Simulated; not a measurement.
# From the elastic tensor of RbCl at -0.4 GPa (stress–strain coefficients) to moduli and sound speeds

The calculation used an electronic-structure code, DFT LDA, scalar-relativistic, plane waves, PAW. Settings: 420 eV plane-wave cutoff, Γ-centred 6×6×6 mesh, fixed occupations. No spin polarisation.

The structure is cubic, space group F-43m (No. 216). The conventional cell has a = 7.180 Å, b = 7.180 Å, c = 7.180 Å, α = 90.00°, β = 90.00°, γ = 90.00°. Around Rb (site symmetry -43m) lie 4 Cl at 3.11 Å. Around Cl (site symmetry -43m) lie 4 Rb at 3.11 Å.

The cell is the ideal cubic zincblende prototype; this isn't the usual structure of the compound.

Relaxed-ion constants (GPa, on the Cartesian axes of the calculation):
C11 = 12.3, C12 = 11.3, C13 = 11.3, C22 = 12.3, C23 = 11.3, C33 = 12.3, C44 = 2.7, C55 = 2.7, C66 = 2.7 GPa; the others vanish.

Density 2.169 g/cm³; 2 atoms in 92.55 Å³.

The values that follow are for a polycrystal of randomly turned grains, by Hill's mean where one number stands. In a crystal this anisotropic the Voigt and Reuss bounds lie far apart, so Hill's mean and the sound speeds and Debye temperature from it are rough.

```
Bulk modulus, Voigt / Reuss / Hill          : 11.6 / 11.6 / 11.6 GPa
Shear modulus, Voigt / Reuss / Hill         : 1.8 / 1.0 / 1.4 GPa
Young's modulus                             : 4 GPa
Poisson ratio                               : 0.442
Pugh ratio B/G                              : 8.23
Universal anisotropy index                  : 4.33
Longitudinal and transverse sound speeds    : 2494 and 806 m/s
Debye temperature from the mean sound speed : 76 K
```

Cost: 1 run of about 2 core-minutes, on Intel Xeon Processor @ 2.50GHz (Skylake/Cascade Lake) (shared hosts).